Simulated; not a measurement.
TlS as a GaSe-type monolayer at its r2SCAN geometry, run at 3 levels of theory. The cell comes from a prototype generator: it can be a known phase or a hypothetical one. No magnetic order is allowed.

The r2SCAN input:
```yaml
crystal:
  lattice:
    - [4.0008932373, 0.0, 0.0]
    - [-2.0004466187, 3.4648751813, 0.0]
    - [0.0, 0.0, 33.6548480008]
  atoms:
    - { symbol: Tl, position: [0.3333333333, 0.6666666667, 0.3691184571] }
    - { symbol: Tl, position: [0.3333333333, 0.6666666667, 0.2845763687] }
    - { symbol: S, position: [0.6666666667, 0.3333333333, 0.4050469442] }
    - { symbol: S, position: [0.6666666667, 0.3333333333, 0.2486478816] }
  periodic: [true, true, false]
kpoints:
  mp_grid: { grid: [12, 12, 1] }
  band_path:
    path:
      - [0.0, 0.0, 0.0]
      - [0.5, 0.0, 0.0]
      - [0.3333333333, 0.3333333333, 0.0]
      - [0.0833333333, 0.0833333333, 0.0]
    npoints: 1
hamiltonian:
  xc: r2scan
scf:
  occupations: { method: fixed }
  n_extra_bands: 5
output:
  forces: true
  stress: true
  eigenvalues: true
```

Main results, then, where recorded, the levels near the gap in eV from the Fermi energy (columns number the bands from 0), one row a point of the path (Γ, M, K, K–Γ (0.75)):
```
Crystal: 4 atoms, lattice volume = 466.544 Å³
Symmetry: 12 space group operations
Space group: P-6m2 (ITA 187)
```
```
Basis set: ecut = 500 eV, 11949 PW (Γ)
Bands: 24, of which v1, the nominal top of the filled ones, is band 19 counted from 1 (18 counted from 0)
k-points: 19 of 144 (time reversal used)
Free energy (F): -24729.577544 eV
Fermi energy:    -6.609336 eV
--- Forces (eV/Å), atoms counted from 1 ---
  atom   1  Tl      0.00000      0.00000      0.00117
  atom   2  Tl      0.00000      0.00000    -0.00117
  atom   3  S       0.00000      0.00000    -0.00042
  atom   4  S       0.00000      0.00000      0.00042
--- 2D stress c σ (N/m, compression-positive) ---
       -0.015789       0.000000       0.000000
        0.000000      -0.015789       0.000000
        0.000000       0.000000       0.000000
  P = ½ c Tr σ = -0.0158 N/m
```
```tsv
band_16	band_17	band_18	band_19	band_20	band_21
-0.596	-0.596	-0.066	1.029	3.113	5.874
-1.645	-1.476	-0.894	1.756	2.873	5.098
-1.704	-1.356	-1.123	2.368	3.377	4.710
-0.935	-0.808	0.000	1.669	3.862	4.863
```

The r2SCAN gap is indirect, 1.03 eV (K–Γ (0.75 of the way from K) to Γ), below the direct gap of 1.09 eV at Γ.

HSE06+SOC. Against the first input these blocks differ (the band path and keys that only write files left aside):
```yaml
kpoints:
  mp_grid: { grid: [6, 6, 1] }
hamiltonian:
  xc: hse06
scf:
  occupations: { method: fermi_dirac, width: 0.02 }
  n_extra_bands: 10
magnetization:
  noncollinear: true
  spin_orbit: true
output:
  eigenvalues: true
```

```
Basis set: ecut = 420 eV, 9221 PW (Γ)
Bands: 48, of which v1, the nominal top of the filled ones, is band 38 counted from 1 (37 counted from 0)
k-points: 7 of 36 (time reversal used)
Exchange kernel: α = 0.2500, screened, ω = 0.2079 Å⁻¹, Wigner–Seitz truncation, v(0) = 1046.7801 eV·Å³, q-mesh 6×6×1
hybrid outer 1: dexx = +1.595e-2 eV, tail = 1.83e-5 eV
hybrid outer 2: dexx = +3.345e-7 eV, tail = 1.10e-7 eV, Δε = 1.54e-3 eV
Free energy (F): -24719.239032 eV
Fermi energy:    -6.137743 eV
```
```tsv
band_32	band_33	band_34	band_35	band_36	band_37	band_38	band_39	band_40	band_41	band_42	band_43
-1.418	-1.418	-1.331	-1.331	-0.781	-0.781	0.707	0.707	2.626	2.626	4.826	4.826
-2.575	-2.575	-2.329	-2.329	-1.634	-1.634	1.573	1.573	2.532	2.532	4.574	4.574
-2.743	-2.571	-2.421	-2.225	-1.838	-1.831	2.217	2.264	2.923	3.255	4.194	4.661
-1.842	-1.708	-1.677	-1.564	-0.739	-0.728	1.404	1.410	3.435	3.438	4.245	4.374
```

With HSE06+SOC the valence top lies at K–Γ (0.75 of the way from K) and the conduction bottom at Γ, 1.44 eV higher; the smallest vertical gap, at Γ, is 1.49 eV.

PBE0. Against the first input these blocks differ (the band path and keys that only write files left aside):
```yaml
kpoints:
  mp_grid: { grid: [6, 6, 1] }
hamiltonian:
  xc: pbe0
```

```
Basis set: ecut = 420 eV, 9221 PW (Γ)
Bands: 24, of which v1, the nominal top of the filled ones, is band 19 counted from 1 (18 counted from 0)
k-points: 7 of 36 (time reversal used)
Exchange kernel: α = 0.2500, full range, Wigner–Seitz truncation, v(0) = 22172.9388 eV·Å³, q-mesh 6×6×1
hybrid outer 1: dexx = +2.706e-2 eV, tail = 2.72e-5 eV
hybrid outer 2: dexx = +1.259e-6 eV, tail = 4.32e-9 eV, Δε = 2.03e-3 eV, ΔF = 6.89e-3 eV/Å
Free energy (F): -24695.341560 eV
Fermi energy:    -7.246653 eV
--- Forces (eV/Å), atoms counted from 1 ---
  atom   1  Tl      0.00000      0.00000      0.11901
  atom   2  Tl      0.00000      0.00000    -0.11901
  atom   3  S       0.00000      0.00000    -0.20477
  atom   4  S       0.00000      0.00000      0.20477
--- 2D stress c σ (N/m, compression-positive) ---
       -0.714864       0.000000       0.000000
        0.000000      -0.714864       0.000000
        0.000000       0.000000       0.000000
  P = ½ c Tr σ = -0.7149 N/m
```
```tsv
band_16	band_17	band_18	band_19	band_20	band_21
-0.657	-0.657	-0.056	2.059	4.160	7.148
-1.848	-1.616	-0.931	2.960	3.944	6.228
-1.951	-1.559	-1.121	3.651	4.471	5.855
-1.026	-0.886	0.008	2.780	4.997	6.015
```

With PBE0 the valence top lies at K–Γ (0.75 of the way from K) and the conduction bottom at Γ, 2.05 eV higher; the smallest vertical gap, at Γ, is 2.12 eV. With the atoms held, the mean in-plane stress is -0.7 N/m (compression positive). (The program warns that its thresholds are loose for a hybrid's stress.)

Small level splittings and stresses of the hybrids carry the error of their coarser meshes.

Totals of different functionals, or with and without spin-orbit coupling, can't be compared.

Only the levels marked +SOC include spin-orbit coupling.

The meshes of the hybrids are coarse, so their gaps aren't converged to the digits shown.
